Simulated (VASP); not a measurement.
Here is a VASP 6.6.1 calculation.

The input INCAR:

```
SYSTEM = Ag
PREC     = Accurate       ! precision mode
ENCUT    = 520            ! plane-wave cutoff, eV
EDIFF    = 1E-6           ! SCF threshold, eV
ISMEAR   = -1             ! smearing method
SIGMA    = 0.05           ! smearing width, eV
LREAL    = .FALSE.        ! projectors in reciprocal space
LASPH    = .TRUE.         ! aspherical terms in the spheres
NELM     = 100            ! most SCF steps
ALGO     = Normal         ! electronic algorithm
ISIF     = 2              ! what is computed and relaxed
LWAVE    = .FALSE.        ! write WAVECAR
LCHARG   = .TRUE.         ! write CHGCAR
GGA      = PE             ! functional
LELF     = .TRUE.         ! ELF
LVHAR    = .TRUE.       
NBANDS   = 18             ! bands
```

KPOINTS

```
Automatic mesh
0
G
  11 11 11
  0 0 0
```

File POSCAR:

```
Ag
1.0
    0.0000000000      3.1083587222      3.1083587222
    3.1083587222      0.0000000000      3.1083587222
    3.1083587222      3.1083587222      0.0000000000
Ag
2
Direct
    0.0000000000      0.0000000000      0.0000000000
    0.2500000000      0.2500000000      0.2500000000
```

Potentials or basis: VASP PAW PBE potentials, release 64 (Ag).

Run with:

```console
$ cat potpaw_PBE.64/Ag/POTCAR > POTCAR
$ mpirun -np 1 vasp_std > vasp.out
```

(1) Predict the pressure.

(2) Predict the band gap on the k mesh.

## Answers

(1) 0.0 GPa.

(2) none (metal or under the smearing width).

Cost: the PBE single point behind this (2 atoms in its input) took 22 s of wall time on one MPI rank of Intel Xeon 6975P-C (Granite Rapids). The host was shared, so the time is rough.
